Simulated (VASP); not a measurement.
Write the native input for VASP 6.6.1 that does the following.

- Task: single point
- Functional: PBE
- Potentials or basis: VASP PAW PBE potentials, release 64 (Rh_pv, B)
- Cutoff: 520 eV
- k mesh: 4 × 4 × 3
- Occupations: gaussian, width 0.1 eV
- Spin: no spin polarisation
- Dipole correction: no
- Further INCAR settings: ALGO = Normal; EDIFF = 1e-07; NBANDS = 46

The structure of BRh lies in POSCAR:

```
BRh
1.0
    4.1399170000      0.0324630000     -0.0382540000
    0.0323210000      4.0926880000      0.0091460000
    1.9152620000      0.0253110000      4.4777500000
Rh B
4 4
Direct
    0.2189578599      0.8502008897      0.0933978173
    0.2732374219      0.3192588104      0.4102639681
    0.7852269130      0.1424763694      0.8892912694
    0.6889421511      0.6419159094      0.5963546045
    0.2498670489      0.8025032599      0.5854412862
    0.2697698248      0.3435725888      0.9397120116
    0.7612460028      0.1524297397      0.3919364820
    0.7194776350      0.6508964555      0.1005683208
```

The cell was built by a generator and needn't be a form met in nature.

The input as run:

INCAR

```
SYSTEM = BRh
  ALGO = Normal
  EDIFF = 1E-7
  ENCUT = 520
  GGA = PE
  ISIF = 2
  ISMEAR = 0
  LASPH = .True.
  LCHARG = .False.
  LREAL = .False.
  LWAVE = .False.
  NBANDS = 46
  NELM = 60
  PREC = Accurate
  SIGMA = 0.1
```

KPOINTS

```
k-points
0
Gamma
  4 4 3
  0 0 0
```

Potentials or basis: VASP PAW PBE potentials, release 64 (Rh_pv, B).

Launch:

```console
$ cat potpaw_PBE.64/Rh_pv/POTCAR potpaw_PBE.64/B/POTCAR > POTCAR
$ mpirun -np 1 vasp_std > vasp.out
```

Results of the run:

The pressure is 27.2 GPa. The largest force is 3.535 eV/Å. The band gap on the k mesh is none (metal or under the smearing width).

Caveat: the k mesh is coarse (spacing up to 0.47 Å⁻¹), so the values aren't converged; so large a pressure means that the cell lies far from this level's equilibrium, or that cutoff or potentials fall short; forces of over 1 eV/Å show positions far from the minimum, so gaps and moduli don't describe the material at rest.

It took 95 s on 1 thread of Intel(R) Xeon(R) Platinum 8375C CPU @ 2.90GHz (Ice Lake), on a shared host, peak memory 0.22 GiB.
